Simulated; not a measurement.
**Equation of state of bismuth, bcc**

The calculation used an electronic-structure code, DFT, PBEsol, plane waves (420 eV) with PAW, scalar-relativistic. The PAW files were generated under PBE, with cores re-solved for the functional.

The cell is scaled uniformly from the relaxed one, with fractional coordinates and shape fixed. Energies are extrapolated to zero smearing, pressures are those at the given smearing. Magnetic state: spin not included.

```
V (Å³/atom)  E − E₀ (meV/atom)  P (GPa)
     26.483              101.8    10.13
     27.687               42.1     5.96
     28.891               10.0     2.65
     30.095                0.0    -0.01
     31.298                8.0    -2.17
     32.502               30.8    -3.91
     33.706               65.6    -5.30
```

(1) Fit a third-order Birch-Murnaghan equation.

## Answers

(1) V₀ = 30.12 Å³/atom, B₀ = 60 GPa, B₀′ = 4.2.

Timing: 7 timed runs behind this (PBEsol equation of state) took 0.7 to 0.81 s of wall time each (median 0.74 s), on 2 threads of Arm Neoverse V2. The hosts were shared, so the times are rough. The program was a development build.
